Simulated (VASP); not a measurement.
Runs of VASP 6.6.1 on TiTe2. The cell holds a slab with vacuum, 3 atoms: a = 3.849 Å, b = 3.849 Å, c = 32.000 Å, α = 90.00°, β = 90.00°, γ = 120.00°. The cell was built by a generator and needn't be a form met in nature.

```tsv
cell	k mesh	smearing	gap on the mesh (eV)	largest force (eV/Å)
P-6m2, 136.88 Å³/atom	6 × 6 × 1	gaussian 0.1 eV	0.33	0.57
P-6m2, 125.58 Å³/atom	12 × 12 × 1	gaussian 0.01 eV	0.06	0.02
P-6m2, 136.88 Å³/atom	12 × 12 × 1	gaussian 0.02 eV	0.32	(a)
P-6m2, 125.58 Å³/atom	12 × 12 × 1	gaussian 0.02 eV	0.06	0.02
```

Alike in all rows: task single point; level PBE+D3(BJ); potentials or basis VASP PAW PBE potentials, release 64 (Ti_sv, Te); no spin polarisation; cutoff (eV) 520.

Question: Estimate the missing entries.

Answer: (a) 0.55.

Caveats: spin-orbit coupling is left out, which moves the levels of the heavy elements.

A k mesh can miss the band edges, and the runs leave out spin-orbit coupling on Te.

Run times: 4 timed runs behind this (PBE+D3(BJ) single point; inputs of 3 atoms) took 2.3 to 7.4 min of wall time each, on one MPI rank of Intel Xeon Platinum 8488C (Sapphire Rapids). Launch command: `mpirun -np 1 vasp_std > vasp.out`. The hosts were shared, so the times are rough.
